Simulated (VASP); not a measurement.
Runs of VASP 6.6.1 on BAs. The cell holds a slab with vacuum, 2 atoms: a = 3.445 Å, b = 3.445 Å, c = 28.000 Å, α = 90.00°, β = 90.00°, γ = 120.00°. The cell was built by a generator and needn't be a form met in nature.

| cell | k mesh | smearing | gap on the mesh (eV) |
| --- | --- | --- | --- |
| P3m1, 143.89 Å³/atom | 6 × 6 × 1 | gaussian 0.1 eV | 0.99 |
| P-6m2, 138.21 Å³/atom | 6 × 6 × 1 | gaussian 0.1 eV | (a) |
| P-6m2, 138.21 Å³/atom | 9 × 9 × 1 | gaussian 0.02 eV | 0.74 |
| P-6m2, 138.13 Å³/atom | 9 × 9 × 1 | gaussian 0.02 eV | 0.74 |
| the lower layer alone in the bilayer's cell | 9 × 9 × 1 | gaussian 0.05 eV | 0.74 |

Alike in all rows: task single point; level PBE+D3(BJ); potentials or basis VASP PAW PBE potentials, release 64 (B, As); no spin polarisation; cutoff (eV) 520.

**Question.** Estimate the missing entries.

**Answer.** (a) 0.73.

A k mesh can miss the band edges, and the runs leave out spin-orbit coupling on As.

Timing: 5 timed runs behind this (PBE+D3(BJ) single point; inputs of 2 atoms) took 35 to 55 s of wall time each (median 41 s), on one MPI rank of AMD EPYC 7R43 (Zen 3). Launch command: `mpirun -np 1 vasp_std > vasp.out`. The hosts were shared with other jobs.
